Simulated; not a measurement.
Free-standing sheet of Sc2CCl2 (a trial structure of the M2XT2 hcp type), relaxed with PBE+D3(BJ):

```yaml
crystal:
  lattice:
    - [3.35506, 0.00000, 0.00000]
    - [-1.67753, 2.90557, 0.00000]
    - [0.00000, 0.00000, 36.14689]
  periodic: [true, true, false]
  atoms:
    - { symbol: Sc, position: [0.33333, 0.66667, 0.50521] }
    - { symbol: Sc, position: [0.66667, 0.33333, 0.43540] }
    - { symbol: C, position: [0.00000, 0.00000, 0.47030] }
    - { symbol: Cl, position: [0.00000, 0.00000, 0.55399] }
    - { symbol: Cl, position: [0.00000, 0.00000, 0.38661] }
```

Theory: DFT PBE+D3(BJ), scalar-relativistic, plane waves, PAW. Cutoff 420 eV; k points 9×9×1 on the computed 5-atom cell (Γ-centred); Gaussian smearing, width 0.02 eV; no spin polarisation. No periodic images along c.

```json
{"Band gap on the sampled k points": "0.88 eV", "Least direct gap": "1.09 eV", "Ionisation potential from the Kohn-Sham band edge": "6.37 eV", "Electron affinity from the Kohn-Sham band edge": "5.50 eV"}
```

Question: What does r2SCAN give at the same atoms (9×9×1 mesh, 500 eV)?

Answer: Band gap on the sampled k points 1.14 eV; least direct gap 1.34 eV; ionisation potential from the Kohn-Sham band edge 6.62 eV; electron affinity from the Kohn-Sham band edge 5.48 eV.

Wall time of the runs with 5 atoms in the input: r2SCAN single point, 56 s; PBE+D3(BJ) single point, 89 s. They ran on one thread (processor not recorded). Each time covers all that its run computed. The program was a development build.
